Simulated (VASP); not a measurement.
# Ir, relaxation of the cell: which settings are enough?

Ir, Fm-3m (no. 225), 1 atom in the cell. SCAN; PAW potentials Ir (PBE set). VASP 6.6.1. The cell is changed on purpose: volume scaled by 1.03.

Wanted: cell volume within 0.05 %; lattice lengths within 0.03 %; shortest distances from each atom, periodic images included within 0.002 Å.

What the run is for: cell.

Caution: several EDIFFG values stop at the same step here, so the series hardly tests them.

The series start from Plane-wave cutoff (eV): 320; Smearing width (eV): 0.07; k-point mesh: 13 × 13 × 13; Relaxation passes: 2; Ionic threshold (EDIFFG): -0.005; Electronic threshold (eV): 1e-6; Precision mode (PREC): Accurate; Relaxation algorithm: IBRION=2 POTIM=0.5. Each series keeps the choices made before it, and each single choice may use up half of a tolerance. Times cover all steps of a run.

## Plane-wave cutoff (eV)

| Plane-wave cutoff (eV) | Cell volume (Å³) | Lattice lengths, largest deviation against the largest value | Shortest distances from each atom, periodic images included, largest deviation (Å) |
|---|---|---|---|
| 210 | 13.52 | 0.21 % | 0.0055 |
| 240 | 13.61 | 0.022 % | 0.0006 |
| 270 | 13.58 | 0.065 % | 0.0017 |
| 320 | 13.57 | 0.073 % | 0.0020 |
| 370 | 13.6 | 0.003 % | 0.0001 |
| 440 | 13.6 | 0.006 % | 0.0002 |
| 550 | 13.6 | 0.0056 % | 0.0001 |
| 650 (reference) | 13.6 | 0 % | 0.0000 |

Chosen: 370, the loosest value from which every tighter one stays within half of the tolerance.

## Smearing width (eV)

| Smearing width (eV) | Cell volume (Å³) | Lattice lengths, largest deviation against the largest value | Shortest distances from each atom, periodic images included, largest deviation (Å) |
|---|---|---|---|
| 0.3 | 13.61 | 0.027 % | 0.0007 |
| 0.2 | 13.61 | 0.013 % | 0.0003 |
| 0.15 | 13.6 | 0.0071 % | 0.0002 |
| 0.1 | 13.6 | 0.003 % | 0.0001 |
| 0.07 | 13.6 | 0.0019 % | 0.0001 |
| 0.04 (reference) | 13.6 | 0 % | 0.0000 |

Chosen: 0.15.

These runs use the 13 × 13 × 13 mesh, and narrower widths need denser meshes.

## k-point mesh

| k-point mesh | Cell volume (Å³) | Lattice lengths, largest deviation against the largest value | Shortest distances from each atom, periodic images included, largest deviation (Å) |
|---|---|---|---|
| 5 × 5 × 5 | 13.8 | 0.48 % | 0.0130 |
| 7 × 7 × 7 | 13.54 | 0.16 % | 0.0042 |
| 9 × 9 × 9 | 13.56 | 0.09 % | 0.0024 |
| 11 × 11 × 11 | 13.61 | 0.019 % | 0.0005 |
| 13 × 13 × 13 | 13.6 | 0.0078 % | 0.0002 |
| 16 × 16 × 16 (reference) | 13.6 | 0 % | 0.0000 |

Chosen: 13 × 13 × 13.

## Relaxation passes

| Relaxation passes | Cell volume (Å³) | Lattice lengths, largest deviation against the largest value | Shortest distances from each atom, periodic images included, largest deviation (Å) | Time (s) |
|---|---|---|---|---|
| 1 | 13.61 | 0.0075 % | 0.0002 | 93 |
| 2 | 13.6 | 0 % | 0.0000 | 103 |
| 3 (reference) | 13.6 | 0 % | 0.0000 | 154 |

Chosen: 1.

## Ionic threshold (EDIFFG)

| Ionic threshold (EDIFFG) | Cell volume (Å³) | Lattice lengths, largest deviation against the largest value | Shortest distances from each atom, periodic images included, largest deviation (Å) | Time (s) |
|---|---|---|---|---|
| -0.05 | 13.61 | 0.0026 % | 0.0001 | 86 |
| -0.02 | 13.61 | 0.0026 % | 0.0001 | 76 |
| -0.01 | 13.61 | 0.0026 % | 0.0001 | 80 |
| -0.005 | 13.61 | 0.0026 % | 0.0001 | 93 |
| -0.002 (reference) | 13.61 | 0 % | 0.0000 | 96 |

Chosen: -0.05.

The chosen run and the next tighter one took the same steps, so the threshold itself isn't tested here.

## Electronic threshold (eV)

| Electronic threshold (eV) | Cell volume (Å³) | Lattice lengths, largest deviation against the largest value | Shortest distances from each atom, periodic images included, largest deviation (Å) | Time (s) |
|---|---|---|---|---|
| 0.0001 | 13.6 | 0.019 % | 0.0005 | 54 |
| 1e-5 | 13.62 | 0.038 % | 0.0010 | 68 |
| 1e-6 | 13.61 | 0.0019 % | 0.0001 | 86 |
| 1e-7 (reference) | 13.61 | 0 % | 0.0000 | 92 |

Chosen: 1e-6.

## Precision mode (PREC)

| Precision mode (PREC) | Cell volume (Å³) | Lattice lengths, largest deviation against the largest value | Shortest distances from each atom, periodic images included, largest deviation (Å) | Time (s) |
|---|---|---|---|---|
| Normal | 13.61 | 0.00075 % | 0.0000 | 40 |
| Accurate (reference) | 13.61 | 0 % | 0.0000 | 86 |

Chosen: Normal.

## Relaxation algorithm

| Relaxation algorithm | Cell volume (Å³) | Lattice lengths, largest deviation against the largest value | Shortest distances from each atom, periodic images included, largest deviation (Å) | Time (s) |
|---|---|---|---|---|
| IBRION=2 POTIM=0.5 | 13.61 | 0 % | 0.0000 | 40 |
| IBRION=2 POTIM=0.2 | 13.61 | 0.017 % | 0.0004 | 32 |
| IBRION=1 POTIM=0.5 | 13.61 | 0.0037 % | 0.0001 | 50 |
| IBRION=1 POTIM=0.2 | 13.61 | 0.016 % | 0.0004 | 42 |

Chosen: IBRION=2 POTIM=0.5; no other choice that stays within half of the tolerance saves 30 % of the time.

## All choices together

| Input | Cell volume (Å³) | Lattice lengths, largest deviation against the largest value | Shortest distances from each atom, periodic images included, largest deviation (Å) | Time (s) |
|---|---|---|---|---|
| the program's defaults (naive) | 13.51 | 0.21 % | 0.0055 | 3.9 |
| chosen settings | 13.6 | 0.014 % | 0.0004 | 46 |
| reference settings throughout | 13.6 | 0 % | 0.0000 | 219 |

The chosen settings stay within the tolerance of the reference run, but the reference itself isn't shown to be converged in: k-point mesh.

Values of the reference run: Lattice lengths: 2.679, 2.679, 2.679 Å; Shortest distances from each atom, periodic images included: 2.679, 2.679, 2.679, 2.679 Å.

The joint check then changed k-point mesh from 13 × 13 × 13 to 16 × 16 × 16, and the input below holds these values.

## The input

INCAR.step1:
```
SYSTEM = Ir
METAGGA = SCAN
ISMEAR = 0
SIGMA = 0.15
LWAVE = .FALSE.
LCHARG = .FALSE.
NSW = 80
PREC = Normal
LASPH = .TRUE.
LREAL = .FALSE.
ALGO = Normal
EDIFF = 1E-6
NELM = 120
GGA_COMPAT = .FALSE.
IBRION = 2
ISIF = 3
EDIFFG = -0.05
NELMIN = 4
ENCUT = 370
LMIXTAU = .TRUE.
KPAR = 2
POTIM = 0.5
```

INCAR.step2, as INCAR.step1 but for:
```
- NSW = 80
- IBRION = 2
- ISIF = 3
- EDIFFG = -0.05
- NELMIN = 4
- POTIM = 0.5
+ ISIF = 2
```

KPOINTS:
```
Automatic mesh
0
Gamma
  16 16 16
  0 0 0
```

POSCAR.step1:
```
Ir
1.0
    0.0000000000      1.9345675702      1.9345675702
    1.9345675702      0.0000000000      1.9345675702
    1.9345675702      1.9345675702      0.0000000000
Ir
1
Direct
    0.0000000000      0.0000000000      0.0000000000
```

Commands (each step's output is kept before the next begins):
```
cat potpaw_PBE.64/Ir/POTCAR > POTCAR
cp INCAR.step1 INCAR
cp POSCAR.step1 POSCAR
mpirun -np 2 vasp_std > vasp.out
cp CONTCAR POSCAR
cp INCAR.step2 INCAR
mpirun -np 2 vasp_std > vasp.out
```

The chosen input took VASP 6.6.1 46 s on 2 cores (Intel Xeon 6975P-C (Granite Rapids)), a shared host.

## An input that fails: cutoff far too low, on coarse grids (PREC = Low)

VASP's message: Orbital orthonormalization failed in the inversion of matrix LAPACK: Routine ZPOTRF failed! kpoint: 1 spin: 1 Possible solutions for this issue are: - Please check whether the atoms are too close to each other. - Decreasing POTIM might help during relaxations or MDs. - Deleting CHGCAR or WAVECAR if incompatible with the structure. - Try calculating without symmetrizing (ISYM = 0 or ISYM = -1). ….

Changes against the starting input:
```
(all steps)
- PREC = Accurate
- NELM = 120
- ENCUT = 320
+ PREC = Low
+ NELM = 100
+ ENCUT = 150
```
